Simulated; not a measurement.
# NiF3: one geometry, two states

An SCF can end in more than one state. Here NiF3, a borrowed structure type, volume estimated, is run from each state found earlier: which lies lowest, and what else changes?

Computed, not measured: unnamed code, DFT, PBE, with U_eff = 4.96 eV on Ni d and an intersite V, plane waves, PAW.

**1. Geometry**

It takes space group R32 (No. 155, trigonal). The conventional cell has a = 4.814 Å, b = 4.814 Å, c = 12.197 Å, α = 90.00°, β = 90.00°, γ = 120.00°. Ni (site symmetry 3) has 6 F at 1.67 to 1.85 Å as nearest neighbours. F (site symmetry 2) is surrounded by 2 Ni at 1.85 Å. F (site symmetry 2) has 2 Ni at 1.67 Å as nearest neighbours.

Symmetry-reduced, conventional setting; the input below types the cell that was run:

```cif
data_structure
_symmetry_space_group_name_H-M 'R32:H'
_symmetry_Int_Tables_number 155
_cell_length_a 4.8145
_cell_length_b 4.8145
_cell_length_c 12.1971
_cell_angle_alpha 90.000
_cell_angle_beta 90.000
_cell_angle_gamma 120.000
_cell_volume 244.84
loop_
_atom_site_label
_atom_site_type_symbol
_atom_site_symmetry_multiplicity
_atom_site_Wyckoff_symbol
_atom_site_fract_x
_atom_site_fract_y
_atom_site_fract_z
_atom_site_occupancy
Ni1 Ni 6 c 0.66667 0.33333 0.09633 1
F1 F 9 d 0.57000 0.57000 0.00000 1
F2 F 9 e 0.76333 0.09667 0.16667 1
```

The states: A, Ni1 down, Ni2 down (collinear spin); B, no atom with a moment over 0.3 μB (no spin polarisation). Each run reads its own saved solution as saved_state.

**2. Run from state A**

The input, input.yaml:

```yaml
crystal:
  lattice:
    - [2.35319658, -4.2002133, 0.0]
    - [0.0, 2.75929687, -3.94532171]
    - [2.57188206, 4.2002133, 0.0]
  atoms:
    - { symbol: Ni, position: [0.237, 0.763, 0.711], spin: 2.0 }
    - { symbol: Ni, position: [0.763, 0.237, 0.289], spin: -2.0 }
    - { symbol: F, position: [0.43, 0.0, 0.0] }
    - { symbol: F, position: [0.0, 0.43, 0.0] }
    - { symbol: F, position: [0.57, 0.57, 0.0] }
    - { symbol: F, position: [0.07, 0.5, 0.5] }
    - { symbol: F, position: [0.5, 0.07, 0.5] }
    - { symbol: F, position: [0.93, 0.93, 0.5] }
kpoints:
  mp_grid: { grid: [5, 5, 5], shift: [0, 0, 0] }
magnetization:
  spin_polarized: true
scf:
  occupations: { method: fermi_dirac, width: 0.1067 }
  lower_state_search: "off"
  max_iter: 200
hamiltonian:
  pseudopotentials: { kind: paw }
  xc: pbe
  hubbard:
    projectors: all-electron-ortho-atomic
    sites:
      - { species: Ni, l: d, u_eff: 4.96 }
      - { species: F, l: p, u_eff: 0.0 }
    v: [{ species: [Ni, F], l: [d, p], v: 1.31, r_cut: 2.001 }]
basis:
  ecutwfc: 420
  fft_grid_basis: typed
output:
  forces: true
  stress: true
  eigenvalues: true
  bader: true
  populations: true
  elf: true
  write_potential: true
  volumetric_format: npy
  dos:
    e_range: [-12, 8]
    de: 0.05
    projected: { site_lists: { F: [F], Ni: [Ni] } }
checkpoint:
  read: saved_state
```

**4. Run from state B**

Changes to input.yaml since step 2:

```diff
@@ -6,4 +6,4 @@
   atoms:
-    - { symbol: Ni, position: [0.237, 0.763, 0.711], spin: 2.0 }
-    - { symbol: Ni, position: [0.763, 0.237, 0.289], spin: -2.0 }
+    - { symbol: Ni, position: [0.237, 0.763, 0.711] }
+    - { symbol: Ni, position: [0.763, 0.237, 0.289] }
     - { symbol: F, position: [0.43, 0.0, 0.0] }
@@ -17,3 +17,3 @@
 magnetization:
-  spin_polarized: true
+  spin_polarized: false
 scf:
```

(Steps that only read results are left out.)

Q: Predict the outcome of this session. Wanted: for each run, free energy; largest site moment; size of the net moment; gap; pressure; largest force.

**Answer**, as computed:

```
state  free energy (meV/atom)  largest site moment (μB)  size of the net moment (μB/cell)  gap (eV)  pressure (GPa)  largest force (eV/Å)  SCF cycles
    A                     0.0                      0.93                              2.00      0.21            44.2                  7.99          19
    B                   101.8                         –                                 –     metal            41.0                  7.89           8
```

What this shows: State A wins by 101.8 meV per atom over B. They differ in kind: A is gapped, B is a metal. The atoms are far from rest (forces to 8.0 eV/Å), so order and character hold for this geometry alone. At the same volume their pressures differ by 3.3 GPa, the state with the larger moments having the higher pressure, so it wants the larger volume. Not all runs allow spin: where it is off, the gap in energy is mostly the cost of forbidding moments, not two ends of one search.

Limits of this run: a band edge lies within two smearing widths of the Fermi level; atoms or cell far from equilibrium; the gap is not wide against the smearing; gaps of Fe, Co and Ni magnets can come out low on these datasets; the k mesh is coarse for a cell without a gap.

Timing: of two timed runs behind this (inputs of 8 atoms), the shorter needed 87 s of wall time and the longer 2.1 min, on one thread (processor not recorded). The program was a development build.
